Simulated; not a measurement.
VCo$_{3}$, a known structure type with other elements, at an estimated volume

```xyz
8
Lattice="5.1265 0.0000 0.0000 -2.5632 4.4396 0.0000 0.0000 0.0000 4.1141" Properties=species:S:1:pos:R:3 pbc="T T T"
V    -0.0003    2.9599    1.0285
V     2.5630    1.4797    3.0856
Co    2.5632    2.9950    1.0285
Co   -1.3121    3.7173    3.0856
Co    1.2511    0.7223    1.0285
Co    0.0000    1.4447    3.0856
Co    3.8753    0.7223    1.0285
Co    1.3121    3.7173    3.0856
```

Single point with PBEsol, no spin polarisation. Cutoff 420 eV, PAW datasets, 8×8×8 Γ-centred k mesh, fermi-dirac filling (width 0.1 eV).

Stress: The pressure is -24.6 GPa (compression positive), so with the atoms held at these fractions the cell would first shrink.
Forces: Nearly at rest: the largest force is 0.007 eV/Å.
Formation energy: -0.10 eV an atom against the elements' usual phases (free molecules for gases, crystals otherwise, with no correction for O₂ or N₂), so it is bound against them; other compounds may still compete. Relaxing would lower it.
Charges: Bader charges in e: V +1.01, Co -0.34. In the mean V gives up most and Co takes most.
At the Fermi level: It is a metal, with about 9 states/eV a cell as the mean within 0.25 eV of the Fermi level, mostly Co d (86 %).

Origin: a known structure type with other elements, at an estimated volume, so it need not be a known compound. Caveats: no spin polarisation, so a magnetic state may lie lower; atoms or cell far from equilibrium.

The run behind this (8 atoms in its input) took 97 s of wall time on one thread (processor not recorded). The program was a development build.
